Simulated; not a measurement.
**Equation of state of copper, diamond**

All numbers below come from an electronic-structure code, DFT, RPBE, plane waves (420 eV) with PAW, scalar-relativistic. The PAW files were generated under PBE, with cores re-solved for the functional.

The cell is scaled uniformly from the relaxed one, with fractional coordinates and shape fixed. Energies are extrapolated to zero smearing, pressures are those at the given smearing. Magnetic state: spin not included.

```csv
V (Å³/atom),E − E₀ (meV/atom),P (GPa)
17.758,52.5,7.97
18.565,21.2,4.64
19.372,4.8,2.03
20.179,0.0,0.00
20.986,4.2,-1.59
21.794,15.6,-2.83
22.601,32.4,-3.80
```

(1) Fit a third-order Birch-Murnaghan equation.

## Answers

(1) V₀ = 20.17 Å³/atom, B₀ = 45 GPa, B₀′ = 5.2.

Cost: 7 timed runs behind this (RPBE equation of state) needed 1.2 to 1.9 s of wall time each (median 1.4 s), on 2 threads of Intel Xeon Platinum 8375C (Ice Lake). Shared hosts; development build.
